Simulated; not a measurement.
## Formation energy of zincblende-structured CoP

The computed numbers are results of PBE, scalar-relativistic (collinear spin) in a plane-wave PAW code at 420 eV, 12×12×12 k-mesh, Gaussian smearing of 0.05 eV. The datasets are the program's generated set soft_2.

This is a trial structure; measured cells of the compound in the Crystallography Open Database are in space group Pnma.

Symmetry: F-43m, No. 216, cubic system. Conventional cell: a = 4.969 Å, b = 4.969 Å, c = 4.969 Å, α = 90.00°, β = 90.00°, γ = 90.00°. Co (site symmetry -43m) has 4 P at 2.15 Å as nearest neighbours. P (site symmetry -43m) has 4 Co at 2.15 Å as nearest neighbours. (Neighbours are counted to 15 % beyond the shortest distance.)

The elements were computed in their standard states with the same datasets, cutoff and functional. Absolute energies hang on the potentials; compare differences alone.

Energy of the relaxed cell (2 atoms, smearing extrapolated to zero): -5882.207 eV. Elements, in eV/atom: Co -5126.152, P -755.674.

Task: What is the formation energy?

Result: [-5882.207 − (1 × -5126.152 + 1 × -755.674)] / 2 = -0.19 eV/atom, or -18 kJ per mole of atoms.

The value is for 0 K, without zero-point energy. A negative value shows stability against the elements alone, not against other compounds or structures.

Timing: the run behind this (2 atoms in its input, 3 SCF iterations) took 22 s of wall time on 2 threads of Arm Neoverse V2, with a peak memory of 0.38 GiB. Launch command: `dft run input.yaml --threads 2 --pin off --max-ram 2662MiB --backend cpu --events-out ev --progress --plain --runs-dir out`. The host was shared with other jobs. The program was a development build.
